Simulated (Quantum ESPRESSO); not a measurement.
Something may be wrong with this Quantum ESPRESSO 7.5 calculation of BeI2.

The input pw.in:

```
&CONTROL
  calculation = 'scf'
  prefix = 'pwscf'
  outdir = './tmp'
  pseudo_dir = './pseudo'
  tprnfor = .true.
  tstress = .true.
  disk_io = 'nowf'
  tforces = .true.
/
&SYSTEM
  ibrav = 0
  nat = 3
  ntyp = 2
  ecutwfc = 36
  ecutrho = 216
  nbnd = 15
  input_dft = 'pw91'
  occupations = 'smearing'
  smearing = 'gaussian'
  degauss = 0.01469973
/
&ELECTRONS
  conv_thr = 6d-10
  electron_maxstep = 100
  mixing_beta = 0.5
/
ATOMIC_SPECIES
Be     9.0122 Be.GGA_PBE-JTH.UPF
I    126.9045 I.GGA_PBE-JTH.UPF
CELL_PARAMETERS angstrom
   2.0072630100    1.1588938400    6.5473522400
  -2.0072630100    1.1588938400    6.5473522400
   0.0000000000   -2.3177876800    6.5473522400
ATOMIC_POSITIONS crystal
Be     0.0000000000    0.0000000000    0.0000000000
I      0.2500000000    0.2500000000    0.2500000000
I      0.7500000000    0.7500000000    0.7500000000
K_POINTS automatic
8 8 8 0 0 0
```

Potentials or basis: JTH 2.0 PBE.

Launch:

```bash
$ OMP_NUM_THREADS=1 pw.x -in pw.in > pw.out
```

pw.out:

```text
This program is part of the open-source Quantum ESPRESSO suite
     for quantum simulation of materials; please cite
         "P. Giannozzi et al., J. Phys.:Condens. Matter 21 395502 (2009);
         "P. Giannozzi et al., J. Phys.:Condens. Matter 29 465901 (2017);
         "P. Giannozzi et al., J. Chem. Phys. 152 154105 (2020);
     in publications or presentations arising from this work. More details at

 %%%%%%%%%%%%%%%%%%%%%%%%%%%%%%%%%%%%%%%%%%%%%%%%%%%%%%%%%%%%%%%%%%%%%%%%%%%%%%
     Error in routine  read_namelists (1):
      bad line in namelist &control: "  tforces = .true." (error could be in the previous line)
 %%%%%%%%%%%%%%%%%%%%%%%%%%%%%%%%%%%%%%%%%%%%%%%%%%%%%%%%%%%%%%%%%%%%%%%%%%%%%%

     stopping ...
```

Task: Diagnose the run.

Result: The program refused the input. The input holds a flaw that was put in on purpose: misspelt key (tforces = yes).

The PW91 single point behind this (3 atoms in its input) lasted 0.01 s of wall time on one thread of AMD EPYC 9R45 (Zen 5). The host was shared, so the time is rough.
